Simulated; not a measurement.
## WO3 under strain — coordination and ¹⁷O quadrupole coupling

Cell: a structure deposited in the COD, relaxed with PBE at fixed cell and then changed (z stretched by 3 %, ions relaxed).

```xyz
16
Lattice="5.2885 0.0000 0.0000 0.0000 5.2885 0.0000 0.0000 0.0000 8.0985" Properties=species:S:1:pos:R:3 pbc="T T T"
W     2.6442    0.0000    2.3158
W     0.0000    2.6442    1.7334
W     0.0000    2.6442    5.7827
W     2.6442    0.0000    6.3650
O     1.1377    4.1508    2.0246
O     3.7819    3.7819    2.0246
O     4.1508    1.1377    2.0246
O     1.5066    1.5066    2.0246
O     1.5066    3.7819    6.0739
O     4.1508    4.1508    6.0739
O     3.7819    1.5066    6.0739
O     1.1377    1.1377    6.0739
O     2.6442    0.0000    0.0151
O     0.0000    2.6442    4.0341
O     0.0000    2.6442    8.0834
O     2.6442    0.0000    4.0644
```

Atom numbers follow the list; atoms alike are taken as one site, whose name carries the number of the first.

The numbers come from a DFT calculation (PBE, plane waves and PAW, scalar-relativistic, 420 eV cutoff, Γ-centred 5×5×3 k-points, Fermi–Dirac smearing 0.02 eV).

Q(¹⁷O) = -25.58 mb.

**Question.** Order the O environments from the weakest to the strongest quadrupole coupling.
A. O13: 1 W at 1.75 Å; also 1 W at 2.30 Å
B. O5: 2 W at 1.91 Å, angle 164°

**Answer.** A (1.04 MHz, η = 0.00), B (3.08 MHz, η = 0.39).

An axis of threefold or higher order runs through O13, so V_zz lies along it and η is zero. At O5 V_zz points along the line of its two bonds (within 12°). Like point charges on the first shell alone (each adding as 1/d³) would give the same order.

Without spin–orbit coupling the gradients at and beside W can be off by some per cent, at some sites by more.

The run behind this (16 atoms in its input) took 23 s of wall time on 4 threads of Intel Xeon Platinum 8259CL (Skylake/Cascade Lake), with a peak memory of 0.88 GiB. Command: `dft run input.yaml --threads 4 --pin off --max-ram 8192MiB --backend cpu --events-out ev --progress --plain --runs-dir out`. The host was shared, so the time is rough. The program was a development build.
